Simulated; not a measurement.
Calculated 201Hg nuclear quadrupole resonance for HgTe under strain

Cell: a COD entry, relaxed with PBE at fixed cell and then changed (z stretched by 1 %, ions relaxed).

```
Hg Te
1.0
     0.00000    2.92150    2.95072
     2.92150    0.00000    2.95072
     2.92150    2.92150    0.00000
Hg Te
1 1
Direct
  0.00000 0.00000 0.00000
  0.50000 0.50000 0.50000
```

Atoms are numbered from 1 in the order listed; like atoms form one site, named after its first atom.

All values are calculated (DFT, PBE, plane waves and PAW, scalar-relativistic, 420 eV cutoff, Γ-centred 14×14×14 k-points, Fermi–Dirac smearing 0.05 eV), not measured.

201Hg: I = 3/2, Q = 387.0 mb (year-2017 value). Static lattice, zero field.

**Question.** At which frequencies do the 201Hg NQR lines lie?

**Answer.** For I = 3/2 there is one line, ν = (|C_Q|/2)(1 + η²/3)^½.

| site | atoms | V_zz (10²¹ V/m²) | C_Q (MHz) | η | line frequencies (MHz) |
| --- | --- | --- | --- | --- | --- |
| Hg | 1 | 1.09 | 10.2 | 0.00 | 5.10 |

An axis of threefold or higher order runs through Hg, so V_zz lies along it and η is zero.

The run finds no gap above 0.1 eV (a metal, or nearly one), so the gradients can move by 10 % or more with the k-mesh. Spin–orbit coupling is left out, which by the program's warning shifts gradients at and beside heavy atoms such as Hg by some per cent, and by up to a factor of two. At this changed cell the PBE pressure is 10 GPa.

Cost: the run behind this (2 atoms in its input) took 14 s on one thread of Intel Xeon Platinum 8375C (Ice Lake), with a peak memory of 0.62 GiB. Launch command: `dft run input.yaml --threads 1 --pin off --max-ram 3072MiB --backend cpu --events-out ev --progress --plain --runs-dir out`. The host was shared, so the time is rough. The program was a development build.
